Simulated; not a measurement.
Method: DFT PBE, scalar-relativistic, plane waves, PAW. Settings: cutoff 420 eV, Γ-centred meshes spaced at most about 0.3 Å⁻¹, and about 0.25 Å⁻¹ or finer for metals (2π included), Gaussian smearing. Collinear spin in cells that started with moments and kept them past the coarse steps, no spin elsewhere.

These are static total energies at zero pressure. All come from trial cells, and lower structures may exist.

Question: Which of these relaxed structures of Ga₅N is the lowest in energy?
A.

```cif
data_structure
_symmetry_space_group_name_H-M 'F-43m'
_symmetry_Int_Tables_number 216
_cell_length_a 8.2754
_cell_length_b 8.2754
_cell_length_c 8.2754
_cell_angle_alpha 90.000
_cell_angle_beta 90.000
_cell_angle_gamma 90.000
_cell_volume 566.71
loop_
_atom_site_label
_atom_site_type_symbol
_atom_site_symmetry_multiplicity
_atom_site_Wyckoff_symbol
_atom_site_fract_x
_atom_site_fract_y
_atom_site_fract_z
_atom_site_occupancy
Ga1 Ga 16 e 0.86299 0.36299 0.13701 1
Ga2 Ga 4 a 0.00000 0.00000 0.00000 1
N1 N 4 b 0.50000 0.00000 0.00000 1
```

B.

```cif
data_structure
_symmetry_space_group_name_H-M 'P-62m'
_symmetry_Int_Tables_number 189
_cell_length_a 6.5018
_cell_length_b 6.5018
_cell_length_c 2.8220
_cell_angle_alpha 90.000
_cell_angle_beta 90.000
_cell_angle_gamma 120.000
_cell_volume 103.31
loop_
_atom_site_label
_atom_site_type_symbol
_atom_site_symmetry_multiplicity
_atom_site_Wyckoff_symbol
_atom_site_fract_x
_atom_site_fract_y
_atom_site_fract_z
_atom_site_occupancy
Ga1 Ga 3 f 0.74242 0.74242 0.00000 1
Ga2 Ga 2 d 0.33333 0.66667 0.50000 1
N1 N 1 b 0.00000 0.00000 0.50000 1
```

C.

```cif
data_structure
_symmetry_space_group_name_H-M 'F-43m'
_symmetry_Int_Tables_number 216
_cell_length_a 7.6376
_cell_length_b 7.6376
_cell_length_c 7.6376
_cell_angle_alpha 90.000
_cell_angle_beta 90.000
_cell_angle_gamma 90.000
_cell_volume 445.52
loop_
_atom_site_label
_atom_site_type_symbol
_atom_site_symmetry_multiplicity
_atom_site_Wyckoff_symbol
_atom_site_fract_x
_atom_site_fract_y
_atom_site_fract_z
_atom_site_occupancy
Ga1 Ga 4 d 0.25000 0.25000 0.75000 1
Ga2 Ga 16 e 0.12539 0.37461 0.12539 1
N1 N 4 a 0.00000 0.00000 0.00000 1
```

D.

```cif
data_structure
_symmetry_space_group_name_H-M 'P-6m2'
_symmetry_Int_Tables_number 187
_cell_length_a 3.0496
_cell_length_b 3.0496
_cell_length_c 12.2617
_cell_angle_alpha 90.000
_cell_angle_beta 90.000
_cell_angle_gamma 120.000
_cell_volume 98.76
loop_
_atom_site_label
_atom_site_type_symbol
_atom_site_symmetry_multiplicity
_atom_site_Wyckoff_symbol
_atom_site_fract_x
_atom_site_fract_y
_atom_site_fract_z
_atom_site_occupancy
Ga1 Ga 2 g 0.00000 0.00000 0.89370 1
Ga2 Ga 2 i 0.66667 0.33333 0.69964 1
Ga3 Ga 1 b 0.00000 0.00000 0.50000 1
N1 N 1 e 0.66667 0.33333 0.00000 1
```

Answer: D. It has space group P-6m2 (No. 187); the next, B, with space group P-62m (No. 189), lies 52 meV/atom higher. Largest moments: D no spin, B no spin, A no spin, C 1.6 μB. Counting Ga atoms around N (those within 1.25 times the shortest such distance or 1.15 times the sum of covalent radii, 1.27 where that leaves under three), the lowest and the next both have N 6. Even the lowest lies +0.17 eV/atom against the elements.

A magnetic state wasn't ruled out in cells without spin, among them P-6m2. Another magnetic order may lie lower. Cells relaxed within their symmetry can be saddle points. Some candidate types were left out of the draw beforehand, so a known form may be missing.

Cost: 4 of the runs behind this (PBE cell relaxation; inputs of 6 atoms) needed 2.2 to 4.9 min of wall time each, on one thread of Intel Xeon at 2.5 GHz (Skylake/Cascade Lake). Launch command: `dft run input.yaml --threads 1 --pin off --max-ram 2560MiB --backend cpu --events-out ev --progress --plain --runs-dir out`. The hosts were shared with other jobs. The program was a development build.
